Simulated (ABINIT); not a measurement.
# CuO (F-43m) in ABINIT: reference runs

How does CuO come out in PBE? The cell is run as given and disturbed.

All numbers are computed with ABINIT 10.8.3 (patched build); they aren't measurements. Logs are shortened: lines on timing, memory, paths and dates and some standing lists are left out, and cuts for length are marked. The log counts tension as positive stress, the text compression.

## 1. The crystal as given

It takes space group F-43m (No. 216, cubic). The conventional cell has a = 4.655 Å, b = 4.655 Å, c = 4.655 Å, α = 90.00°, β = 90.00°, γ = 90.00°. Cu (site symmetry -43m) is surrounded by 4 O at 2.02 Å. Around O (site symmetry -43m) lie 4 Cu at 2.02 Å.

Measurements of this composition are mostly on another form, of space group No. 15.

## 2. Single point, PBE

File run.abi:

```
# Pseudopotentials
pp_dirpath "./"
pseudos "Cu.GGA_PBE-JTH.xml, O.GGA_PBE-JTH.xml"

# Structure
structure "poscar:POSCAR"
natom 2

# Plane-wave basis
ecut 26.0
pawecutdg 48.0
pawxcdev 0

# k points
kptopt 1
ngkpt 10 10 10
nshiftk 1
shiftk 0.0 0.0 0.0

# Exchange and correlation
ixc 11

# Bands and occupations
nband 17
occopt 3
tsmear 0.05 eV

# SCF cycle
nstep 100
tolvrs 1.0e-9

# Output
iomode 3
prtwf 0
prtden 0
prteig 0
prtebands 0
```

File POSCAR:

```
CuO
1.0
    0.0000000000      2.3272527300      2.3272527300
    2.3272527300      0.0000000000      2.3272527300
    2.3272527300      2.3272527300      0.0000000000
Cu O
1 1
Direct
    0.0000000000      0.0000000000      0.0000000000  Cu
    0.2500000000      0.2500000000      0.2500000000  O
```

Potentials or basis: JTH PAW PBE v2.0.

Run with:

```console
> mpirun --bind-to none -np 4 abinit run.abi > log 2>&1
```

run.abo:

```text
.Version 10.8.3 of ABINIT
 Symmetries : space group F-4 3 m (#216); Bravais cF (face-center cubic)
================================================================================
 Values of the parameters that define the memory need of the present run
     intxc =       0    ionmov =       0      iscf =      17    lmnmax =      18
     lnmax =       6     mgfft =      30  mpssoang =       3    mqgrid =    3001
     natom =       2  nloc_mem =       2    nspden =       1   nspinor =       1
    nsppol =       1      nsym =      24    n1xccc =       1    ntypat =       2
    occopt =       3   xclevel =       2
       mpw =        1091          nfft =       27000          nkpt =          47
Pmy_natom=         1
 PAW method is used; the additional fine FFT grid is defined by:
   mgfftf=        40    nfftf =     64000
================================================================================
================================================================================

--------------------------------------------------------------------------------
------------- Echo of variables that govern the present computation ------------
--------------------------------------------------------------------------------
 -outvars: echo values of preprocessed input variables --------
            acell      1.0000000000E+00  1.0000000000E+00  1.0000000000E+00 Bohr
              amu      6.35460000E+01  1.59994000E+01
             ecut      2.60000000E+01 Hartree
              ixc          11
         kptrlatt       10    0    0      0   10    0      0    0   10
          kptrlen      6.21952780E+01
            natom           2
            nband          17
            ngfft          30      30      30
          ngfftdg          40      40      40
             nkpt          47
            nstep         100
             nsym          24
           ntypat           2
           occopt           3
        pawecutdg      4.80000000E+01 Hartree
         pawxcdev           0
           prtden           0
        prtebands           0
           prteig           0
            prtwf           0
            rprim      0.0000000000E+00  4.3978702855E+00  4.3978702855E+00
                       4.3978702855E+00  0.0000000000E+00  4.3978702855E+00
                       4.3978702855E+00  4.3978702855E+00  0.0000000000E+00
          spgroup         216
           tolvrs      1.00000000E-09
           tsmear      1.83746611E-03 Hartree
            typat      1  2
           useylm           1
           xangst      0.0000000000E+00  0.0000000000E+00  0.0000000000E+00
                       1.1636263650E+00  1.1636263650E+00  1.1636263650E+00
            xcart      0.0000000000E+00  0.0000000000E+00  0.0000000000E+00
                       2.1989351427E+00  2.1989351427E+00  2.1989351427E+00
             xred      0.0000000000E+00  0.0000000000E+00  0.0000000000E+00
                       2.5000000000E-01  2.5000000000E-01  2.5000000000E-01
            znucl       29.00000    8.00000

================================================================================

 chkinp: Checking input parameters for consistency.

================================================================================
== DATASET  1 ==================================================================

--- !DatasetInfo
iteration_state: {dtset: 1, }
dimensions: {natom: 2, nkpt: 47, mband: 17, nsppol: 1, nspinor: 1, nspden: 1, mpw: 1091, }
cutoff_energies: {ecut:  26.0, pawecutdg:  48.0, }
electrons: {nelect:   2.50000000E+01, charge:   0.00000000E+00, occopt:   3.00000000E+00, tsmear:   1.83746611E-03, }
meta: {optdriver: 0, ionmov: 0, optcell: 0, iscf: 17, paral_kgb: 0, }
...

 Exchange-correlation functional for the present dataset will be:
  GGA: Perdew-Burke-Ernzerhof functional - ixc=11
  J.P.Perdew, K.Burke, M.Ernzerhof, PRL 77, 3865 (1996)

 Real(R)+Recip(G) space primitive vectors, cartesian coordinates (Bohr,Bohr^-1):
 R(1)=  0.0000000  4.3978703  4.3978703  G(1)= -0.1136914  0.1136914  0.1136914
 R(2)=  4.3978703  0.0000000  4.3978703  G(2)=  0.1136914 -0.1136914  0.1136914
 R(3)=  4.3978703  4.3978703  0.0000000  G(3)=  0.1136914  0.1136914 -0.1136914
 Unit cell volume ucvol=  1.7012073E+02 bohr^3
 Angles (23,13,12)=  6.00000000E+01  6.00000000E+01  6.00000000E+01 degrees

 Coarse grid specifications (used for wave-functions):

 getcut: wavevector=  0.0000  0.0000  0.0000  ngfft=  30  30  30
         ecut(hartree)=     26.000   => boxcut(ratio)=   2.10375

 Fine grid specifications (used for densities):

 getcut: wavevector=  0.0000  0.0000  0.0000  ngfft=  40  40  40
         ecut(hartree)=     48.000   => boxcut(ratio)=   2.06213

--- Pseudopotential description ------------------------------------------------
- pspini: atom type   1  psp file is ./Cu.GGA_PBE-JTH.xml
 Pseudopotential format is: paw10
 basis_size (lnmax)=  6 (lmn_size= 18), orbitals=   0   0   1   1   2   2
 Spheres core radius: rc_sph= 2.00090475
 Shapefunction is SIN type: shapef(r)=[sin(pi*r/rshp)/(pi*r/rshp)]**2
 Radius for shape functions =  1.80603571
 Compensation charge density is not taken into account in XC energy/potential

[... 43 lines left out ...]
  sigma(3 3)=  3.33073148E-04  sigma(2 1)=  0.00000000E+00

--- !ResultsGS
iteration_state: {dtset: 1, }
comment   : Summary of ground state results
lattice_vectors:
- [  0.0000000,   4.3978703,   4.3978703, ]
- [  4.3978703,   0.0000000,   4.3978703, ]
- [  4.3978703,   4.3978703,   0.0000000, ]
lattice_lengths: [   6.21953,    6.21953,    6.21953, ]
lattice_angles: [ 60.000,  60.000,  60.000, ] # degrees, (23, 13, 12)
lattice_volume:   1.7012073E+02
convergence: {deltae: -1.137E-12, res2:  2.145E-10, residm:  2.441E-04, diffor: null, }
etotal    :  -2.14064665E+02
entropy   :   0.00000000E+00
fermie    :   1.12529759E-01
cartesian_stress_tensor: # hartree/bohr^3
- [  3.33073148E-04,   0.00000000E+00,   0.00000000E+00, ]
- [  0.00000000E+00,   3.33073148E-04,   0.00000000E+00, ]
- [  0.00000000E+00,   0.00000000E+00,   3.33073148E-04, ]
pressure_GPa:  -9.7994E+00
xred      :
- [  0.0000E+00,   0.0000E+00,   0.0000E+00, Cu]
- [  2.5000E-01,   2.5000E-01,   2.5000E-01,  O]
cartesian_forces: # hartree/bohr
- [  2.98955651E-31,  -6.57702433E-31,   1.79373391E-31, ]
- [ -2.98955651E-31,   6.57702433E-31,  -1.79373391E-31, ]
force_length_stats: {min:   7.44393568E-31, max:   7.44393568E-31, mean:   7.44393568E-31, }
...

 Integrated electronic density in atomic spheres:
 ------------------------------------------------
 Atom  Sphere_radius  Integrated_density
    1        2.00090         17.22510324
    2        1.41465          4.44480801

================================================================================

 ----iterations are completed or convergence reached----

 Mean square residual over all n,k,spin=   30.668E-08; max=  24.406E-05
 reduced coordinates (array xred) for    2 atoms
       0.000000000000      0.000000000000      0.000000000000
       0.250000000000      0.250000000000      0.250000000000
 rms dE/dt=  3.0058E-30; max dE/dt=  4.2073E-30; dE/dt below (all hartree)
    1       0.000000000000     -0.000000000000      0.000000000000
    2       0.000000000000      0.000000000000      0.000000000000

 cartesian coordinates (angstrom) at end:
    1      0.00000000000000     0.00000000000000     0.00000000000000
    2      1.16362636500000     1.16362636500000     1.16362636500000

 cartesian forces (hartree/bohr) at end:
    1      0.00000000000000    -0.00000000000000     0.00000000000000
    2     -0.00000000000000     0.00000000000000    -0.00000000000000
 frms,max,avg= 4.2977583E-31 6.5770243E-31   0.000E+00  0.000E+00  0.000E+00 h/b

 cartesian forces (eV/Angstrom) at end:
    1      0.00000000000000    -0.00000000000000     0.00000000000000
    2     -0.00000000000000     0.00000000000000    -0.00000000000000
 frms,max,avg= 2.2099962E-29 3.3820419E-29   0.000E+00  0.000E+00  0.000E+00 e/A
 length scales=  1.000000000000  1.000000000000  1.000000000000 bohr
              =  0.529177210544  0.529177210544  0.529177210544 angstroms
 Fermi (or HOMO) energy (hartree) =   0.11253   Average Vxc (hartree)=  -0.37496
 Eigenvalues (hartree) for nkpt=  47  k points:
 kpt#   1, nband= 17, wtk=  0.00100, kpt=  0.0000  0.0000  0.0000 (reduced coord)
  -4.00123   -2.43470   -2.43470   -2.43470   -0.56056   -0.04840   -0.04840   -0.04840
   0.04567    0.04567    0.13902    0.13902    0.13902    0.14349    0.61860    0.61860
   0.61860
      occupation numbers for kpt#   1
   2.00000    2.00000    2.00000    2.00000    2.00000    2.00000    2.00000    2.00000
   2.00000    2.00000    0.00000    0.00000    0.00000    0.00000    0.00000    0.00000
   0.00000
 prteigrs : prtvol=0 or 1, do not print more k-points.

--- !EnergyTerms
iteration_state     : {dtset: 1, }
comment             : Components of total free energy in Hartree
kinetic             :  1.82922919910409E+01
hartree             :  5.92771965107356E+01
xc                  : -5.58513183310891E+00
Ewald energy        : -1.13863729178574E+02
psp_core            :  6.14320708690892E+00
local_psp           : -1.47305857884115E+02
PAW spherical_terms : -3.10217762034717E+01
internal            : -2.14063799510584E+02
'-kT*entropy'       : -8.67061053650097E-04
total_energy        : -2.14064666571638E+02
total_energy_eV     : -5.82499632369798E+03
...

--- !EnergyTermsDC
iteration_state     : {dtset: 1, }
comment             : '"Double-counting" decomposition of free energy'
band_energy         : -2.34054690340016E+01
Ewald energy        : -1.13863729178574E+02
psp_core            :  6.14320708690892E+00
xc_dc               : -5.76350293764060E+01
PAW spherical_terms : -2.53027777611287E+01
internal            : -2.14063798263201E+02
'-kT*entropy'       : -8.67061053650097E-04
total_energy_dc     : -2.14064665324255E+02
total_energy_dc_eV  : -5.82499628975496E+03
...

--- !EnergyTermsWithPAWCore
iteration_state     : {dtset: 1, }
comment             : 'Components of total free energy, including PAW core contributions'
Total energy        : -1.73019996355932E+03
Total energy DC     : -1.73019996231194E+03
Total energy (eV)   : -4.70811394911949E+04
Total energy DC (eV): -4.70811394572519E+04
...

 Cartesian components of stress tensor (hartree/bohr^3)
  sigma(1 1)=  3.33073148E-04  sigma(3 2)=  0.00000000E+00
  sigma(2 2)=  3.33073148E-04  sigma(3 1)=  0.00000000E+00
  sigma(3 3)=  3.33073148E-04  sigma(2 1)=  0.00000000E+00

-Cartesian components of stress tensor (GPa)         [Pressure= -9.7994E+00 GPa]
- sigma(1 1)=  9.79935034E+00  sigma(3 2)=  0.00000000E+00
- sigma(2 2)=  9.79935034E+00  sigma(3 1)=  0.00000000E+00
- sigma(3 3)=  9.79935034E+00  sigma(2 1)=  0.00000000E+00

== END DATASET(S) ==============================================================
================================================================================

 -outvars: echo values of variables after computation  --------
            acell      1.0000000000E+00  1.0000000000E+00  1.0000000000E+00 Bohr
           etotal     -2.1406466532E+02
            fcart      2.9895565126E-31 -6.5770243278E-31  1.7937339076E-31
                      -2.9895565126E-31  6.5770243278E-31 -1.7937339076E-31
            rprim      0.0000000000E+00  4.3978702855E+00  4.3978702855E+00
                       4.3978702855E+00  0.0000000000E+00  4.3978702855E+00
                       4.3978702855E+00  4.3978702855E+00  0.0000000000E+00
           strten      3.3307314825E-04  3.3307314825E-04  3.3307314825E-04
                       0.0000000000E+00  0.0000000000E+00  0.0000000000E+00
           xangst      0.0000000000E+00  0.0000000000E+00  0.0000000000E+00
                       1.1636263650E+00  1.1636263650E+00  1.1636263650E+00
             xred      0.0000000000E+00  0.0000000000E+00  0.0000000000E+00
                       2.5000000000E-01  2.5000000000E-01  2.5000000000E-01
 Calculation completed.
```

Wall time 13 s (4 MPI ranks of Arm Neoverse V1, shared host); peak memory 0.4 GiB.

Results:

| Item | Value |
| --- | --- |
| Free energy | -5824.9963 eV |
| Pressure | -9.8 GPa |
| Band gap on the k mesh | none (metal or under the smearing width) |
| Valence electrons inside the program's atomic spheres | Cu 17.23; O 4.44 |

Caveat: an odd number of electrons without spin polarisation forces a metal; a magnetic or distorted state may lie lower; the run has no spin polarisation; semilocal functionals often make such compounds metallic where correlation or magnetic order opens a gap, which also shifts bond lengths. With open d or f shells a metallic result of PBE can be an artefact of self-interaction; +U or a hybrid may open a gap.

## 3. Single point, PBE (atoms moved at random, drawn with an rms of 0.05 Å)

File run.abi:

```
pp_dirpath "./"
pseudos "Cu.GGA_PBE-JTH.xml, O.GGA_PBE-JTH.xml"

acell 6.2195277991 6.2195277991 6.2195277991
rprim
     0.0000000000     0.7071067812     0.7071067812
     0.7071067812     0.0000000000     0.7071067812
     0.7071067812     0.7071067812     0.0000000000
ntypat 2
znucl 29 8
natom 2
typat 1 2
xred
     0.0031940000    -0.0004050000     0.0018920000
     0.2405220000     0.2396770000     0.2707110000
chkprim 0
chksymtnons 0
tolsym 1.0e-6

ecut 26.0
pawecutdg 48.0
pawxcdev 0

kptopt 1
ngkpt 10 10 10
nshiftk 1
shiftk 0.0 0.0 0.0

ixc 11

nband 17
occopt 3
tsmear 0.00183747

nstep 100
tolvrs 1.0e-9

iomode 3
prtwf 0
prtden 0
prteig 0
prtebands 0
enunit 1
```

Potentials or basis: JTH PAW PBE v2.0.

Run with:

```console
> mpirun --bind-to none -np 4 abinit run.abi > log 2>&1
```

run.abo:

```text
.Version 10.8.3 of ABINIT
 Symmetries : space group P1 (#  1); Bravais aP (primitive triclinic)
================================================================================
 Values of the parameters that define the memory need of the present run
     intxc =       0    ionmov =       0      iscf =      17    lmnmax =      18
     lnmax =       6     mgfft =      30  mpssoang =       3    mqgrid =    3001
     natom =       2  nloc_mem =       2    nspden =       1   nspinor =       1
    nsppol =       1      nsym =       1    n1xccc =       1    ntypat =       2
    occopt =       3   xclevel =       2
       mpw =        1091          nfft =       27000          nkpt =         504
Pmy_natom=         1
 PAW method is used; the additional fine FFT grid is defined by:
   mgfftf=        40    nfftf =     64000
================================================================================
[... 249 lines left out ...]
  sigma(2 2)=  3.26922927E-04  sigma(3 1)=  1.19046477E-05
  sigma(3 3)=  3.27537376E-04  sigma(2 1)= -1.93089812E-05

-Cartesian components of stress tensor (GPa)         [Pressure= -9.6232E+00 GPa]
- sigma(1 1)=  9.61481007E+00  sigma(3 2)=  3.55391888E-01
- sigma(2 2)=  9.61840460E+00  sigma(3 1)=  3.50246827E-01
- sigma(3 3)=  9.63648231E+00  sigma(2 1)= -5.68089840E-01

== END DATASET(S) ==============================================================
================================================================================

 -outvars: echo values of variables after computation  --------
            acell      6.2195277991E+00  6.2195277991E+00  6.2195277991E+00 Bohr
           etotal     -2.1406451215E+02
            fcart      1.3178158845E-03  1.1522376283E-03 -2.5013768633E-03
                      -1.3178158845E-03 -1.1522376283E-03  2.5013768633E-03
            rprim      0.0000000000E+00  7.0710678120E-01  7.0710678120E-01
                       7.0710678120E-01  0.0000000000E+00  7.0710678120E-01
                       7.0710678120E-01  7.0710678120E-01  0.0000000000E+00
           strten      3.2680075199E-04  3.2692292736E-04  3.2753737629E-04
                       1.2079524754E-05  1.1904647667E-05 -1.9308981191E-05
           xangst      3.4606248073E-03  1.1836407377E-02  6.4907078597E-03
                       1.1878018656E+00  1.1897683941E+00  1.1175444330E+00
             xred      3.1940000000E-03 -4.0500000000E-04  1.8920000000E-03
                       2.4052200000E-01  2.3967700000E-01  2.7071100000E-01
 Calculation completed.
```

It took 96 s on 4 MPI ranks of Arm Neoverse V1, shared host; peak memory 0.64 GiB.

Results:

- Free energy: -5824.9921 eV
- Pressure: -9.6 GPa
- Largest force: 0.157 eV/Å
- Band gap on the k mesh: none (metal or under the smearing width)
- Valence electrons inside the program's atomic spheres: Cu 17.23; O 4.47

Forces in eV/Å, atoms in the order of the input:
```
Cu   0.068  0.059 -0.129
O   -0.068 -0.059  0.129
```

Stress tensor (GPa, compression positive):
```
-9.61  0.57 -0.35
 0.57 -9.62 -0.36
-0.35 -0.36 -9.64
```

Caveat: an odd number of electrons without spin polarisation forces a metal; a magnetic or distorted state may lie lower; the run has no spin polarisation; semilocal functionals often make such compounds metallic where correlation or magnetic order opens a gap, which also shifts bond lengths.

## 4. Equation of state, PBE

File run.abi:

```
# Datasets: one volume each
ndtset 7
scalecart1 3*0.9795861087
scalecart2 3*0.9864848297
scalecart3 3*0.9932883884
scalecart4 3*1.0000000000
scalecart5 3*1.0066227096
scalecart6 3*1.0131594038
scalecart7 3*1.0196128224

# Pseudopotentials
pp_dirpath "./"
pseudos "Cu.GGA_PBE-JTH.xml, O.GGA_PBE-JTH.xml"

# Structure
acell 3*1.0 Angstrom
rprim
     0.0000000000     2.3272527300     2.3272527300
     2.3272527300     0.0000000000     2.3272527300
     2.3272527300     2.3272527300     0.0000000000
ntypat 2
znucl 29 8
natom 2
typat 1 2
xred
     0.0000000000     0.0000000000     0.0000000000
     0.2500000000     0.2500000000     0.2500000000

# Plane-wave basis
ecut 26.0
pawecutdg 48.0
pawxcdev 0

# k points
kptopt 1
ngkpt 10 10 10
nshiftk 1
shiftk 0.0 0.0 0.0

# Exchange and correlation
ixc 11

# Bands and occupations
nband 17
occopt 3
tsmear 0.00183747

# SCF cycle
nstep 100
tolvrs 1.0e-9

# Output
iomode 3
prtwf 0
prtden 0
prteig 0
prtebands 0
```

Run with:

```console
> mpirun --bind-to none -np 4 abinit run.abi > log 2>&1
```

Run time: 81 s. Hardware: 4 MPI ranks of Arm Neoverse V1, shared host; peak memory 0.52 GiB.

The run converged. Its results:

| Item | Value |
| --- | --- |
| Equilibrium volume | 11.59 Å³/atom (rough: see the caveat) |
| Bulk modulus | 136 GPa (rough) |

Energy against volume, from the lowest point:
```csv
volume (Å³/atom),energy (meV/atom)
11.848,0.00
12.100,6.44
12.353,16.55
12.605,29.87
12.857,46.07
13.109,64.76
13.361,85.77
```

Caveat: pressures at fixed basis lie under the slope of the energies; the minimum lies near or beyond the end of the volumes run; the run has no spin polarisation.

## 5. Summary

| task | cell | gap on the mesh (eV) | pressure (GPa) |
| --- | --- | --- | --- |
| single point | as given | none | -9.8 |
| single point | atoms moved at random, drawn with an rms of 0.05 Å | none | -9.6 |
| equation of state | as given | - | - |

Alike in all rows: level PBE; potentials or basis JTH PAW PBE v2.0; no spin polarisation; k mesh 10 × 10 × 10; cutoff (eV) 707; smearing fermi-dirac 0.05 eV.

Caveats: the run has no spin polarisation; an odd number of electrons without spin polarisation forces a metal (some runs); a magnetic or distorted state may lie lower (some runs); semilocal functionals often make such compounds metallic where correlation or magnetic order opens a gap, which also shifts bond lengths (some runs); pressures at fixed basis lie under the slope of the energies (some runs); the minimum lies near or beyond the end of the volumes run (some runs).

Total energies depend on the potentials used, so only differences within one code and one set of settings carry meaning.
